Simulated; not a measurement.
# In4PN3 (ordering on zincblende): the band gap by level of theory

All numbers come from an electronic-structure code. No magnetic order. The prototype was imposed, so other structures may be more stable.

In4PN3, ordered on the zincblende lattice (Pmm2) with 8 atoms a cell, relaxed with r2SCAN. Space group Pmm2 (No. 25), orthorhombic; conventional cell a = 3.688 Å, b = 7.445 Å, c = 5.165 Å, 17.73 Å³ an atom. Around N lie 4 In at 2.20–2.21 Å; around In lie 3 N at 2.16–2.20 Å and 1 P at 2.49 Å; around N lie 4 In at 2.16–2.20 Å; around In lie 4 N at 2.20–2.21 Å; around P lie 4 In at 2.48–2.49 Å; around In lie 2 N at 2.21 Å and 2 P at 2.48 Å.

```yaml
crystal:
  lattice:
    - [3.68779, 0.00000, 0.00000]
    - [0.00000, 7.44501, 0.00000]
    - [0.00000, 0.00000, 5.16477]
  atoms:
    - { symbol: N, position: [0.00000, 0.23101, 0.00188] }
    - { symbol: In, position: [0.50000, 0.22219, 0.77077] }
    - { symbol: N, position: [0.50000, 0.00000, 0.50159] }
    - { symbol: In, position: [0.00000, 0.00000, 0.26972] }
    - { symbol: N, position: [0.00000, 0.76899, 0.00188] }
    - { symbol: In, position: [0.50000, 0.77781, 0.77077] }
    - { symbol: P, position: [0.50000, 0.50000, 0.50189] }
    - { symbol: In, position: [0.00000, 0.50000, 0.18150] }
```

On this one geometry the levels give:
```json
{"level": "PBE", "k mesh": "8×4×6", "gap (eV)": "none (overlap 0.06)", "kind": "–", "edges": "–", "least direct gap (eV)": "–", "rough cost": "70 core-seconds"}
{"level": "PBE+SOC", "k mesh": "8×4×6", "gap (eV)": "none (overlap 0.08)", "kind": "–", "edges": "–", "least direct gap (eV)": "–", "rough cost": "6 core-minutes"}
{"level": "r2SCAN", "k mesh": "8×4×6", "gap (eV)": "none (overlap 0.03)", "kind": "–", "edges": "–", "least direct gap (eV)": "–", "rough cost": "100 core-seconds"}
```
All runs use a smearing of 0.02 eV.
Wave cutoffs: 420 eV, 500 eV (r2SCAN).
Points off the special ones are mesh points or PBE's searched band edges, reused at the other levels.
Costs come from shared machines and give only the order; PBE's includes the band path. The runs had 4 threads of Arm Neoverse V2, with other jobs on the host.

With r2SCAN the bands overlap by 0.03 eV (counted from 1, band 36 peaks at Y and band 37 bottoms out at Γ–X (0.10 of the way from Γ)): no gap. With PBE+SOC the bands overlap by 0.08 eV (counted from 1, band 72 peaks at Y and band 73 bottoms out at Γ–X (0.10 of the way from Γ)): no gap.

No level opens a gap, but no hybrid is among them, and semilocal functionals can close a real gap.

Only the levels marked +SOC include spin-orbit coupling.
